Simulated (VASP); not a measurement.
Input of a VASP 6.6.1 run:

File INCAR:

```
SYSTEM = CaBeBC
PREC = Accurate ; ENCUT = 600
EDIFF = 1E-6 ; ISMEAR = -1
SIGMA = 0.05 ; LREAL = .FALSE.
LASPH = .TRUE. ; NELM = 100
ALGO = Fast ; ISIF = 3
LWAVE = .FALSE. ; LCHARG = .FALSE.
GGA = B5 ; ALDAX = 1.0
AGGAX = 1.0 ; AGGAC = 1.0
ALDAC = 0.0 ; IBRION = 2
NSW = 60 ; EDIFFG = -0.005
```

File KPOINTS:

```
Automatic mesh
0
G
  7 7 4
  0 0 0
```

POSCAR

```
CaBeBC
1.0
    3.3087300000      0.0000000000      0.0000000000
   -1.6543600000      2.8654400000      0.0000000000
    0.0000000000      0.0000000000      5.1304400000
Ca Be B C
1 1 1 1
Direct
    0.3333300000      0.6666700000      0.5285500000
    0.0000000000      0.0000000000      0.9787300000
    0.6666700000      0.3333300000      0.1480200000
    0.6666700000      0.3333300000      0.8683300000
```

Potentials or basis: VASP PAW PBE potentials, release 64 (Ca_sv, Be, B, C).

The run is started by

```sh
$ cat potpaw_PBE.64/Ca_sv/POTCAR potpaw_PBE.64/Be/POTCAR potpaw_PBE.64/B/POTCAR potpaw_PBE.64/C/POTCAR > POTCAR
$ mpirun -np 1 vasp_std > vasp.out
```

Q: What does it give for the band gap on the k mesh?

A: None (metal or under the smearing width).

Q: What does it give for the space group after relaxing (to 0.05 Å)?

A: P3m1 (No. 156).

Q: What does it give for the relaxed cell?

A: a = 3.348 Å, b = 3.348 Å, c = 5.160 Å, α = 90.00°, β = 90.00°, γ = 120.00°.

Q: Estimate the relaxed volume.

A: 12.52 Å³/atom.

Forces on the atoms (eV/Å):
```
Ca   0.000  0.000  0.003
Be   0.000  0.000 -0.003
B    0.000  0.000 -0.003
C    0.000  0.000  0.004
```

Caveat: the PAW data sets were made with another functional, which shifts forces and pressure a little.

Cost: the BLYP cell relaxation behind this (4 atoms in its input) took 6.5 min (wall time) on one MPI rank of Intel Xeon Platinum 8488C (Sapphire Rapids). The host was shared, so the time is rough.
